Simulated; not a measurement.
Method: DFT PBE, scalar-relativistic, plane waves, PAW. All cells share a 420 eV cutoff and Γ-centred k meshes spaced at most about 0.3 Å⁻¹ (about 0.25 or finer for metals, 2π included). Spin is collinear in cells that carry moments; the others ran without spin or lost their moments.

These are static total energies at zero pressure.

Two relaxed structures of Mn₂VO₃:

A. (opposed, unequal moments (Mn +2.5, V -0.9 μB) on the magnetic atoms, averaged by element; signs in the order of the file + + − 0 0 0)

```xyz
6
Lattice="3.8875 0.0000 0.0000 0.0000 3.8875 0.0000 0.0000 0.0000 3.9783" Properties=species:S:1:pos:R:3 pbc="T T T"
Mn    0.0000    1.9437    0.0000
Mn    1.9437    0.0000    0.0000
V     0.0000    0.0000    1.9892
O     1.9437    1.9437    0.0000
O     0.0000    1.9437    1.9892
O     1.9437    0.0000    1.9892
```

B. (no moments)

```xyz
6
Lattice="3.8171 0.0000 0.0000 0.0000 3.8171 0.0000 0.0000 0.0000 3.8655" Properties=species:S:1:pos:R:3 pbc="T T T"
Mn    0.0000    1.9086    0.0000
Mn    1.9086    0.0000    0.0000
V     0.0000    0.0000    1.9328
O     1.9086    1.9086    0.0000
O     0.0000    1.9086    1.9328
O     1.9086    0.0000    1.9328
```

Task: Which magnetic state is lower, and by how much?

Result: A is lower, by 166 meV/atom. The two are one arrangement of atoms in two magnetic states, so this is the energy between those states, with the strain that each brings. A has space group P4/mmm (No. 123), 10.0 Å³/atom and no gap on its mesh; B has space group P4/mmm (No. 123), 9.4 Å³/atom and no gap. The lower one is the more open, so pressure narrows the difference. Both come from invented guesses.

In such compounds of Mn and V a zero gap at this level may well be an artefact, since no Hubbard U is applied. In P4/mmm at 9.4 Å³/atom an odd number of electrons in the primitive cell allows no gap without spin; a larger cell or a magnetic state could open one. The magnetic state reached may not be the lowest.
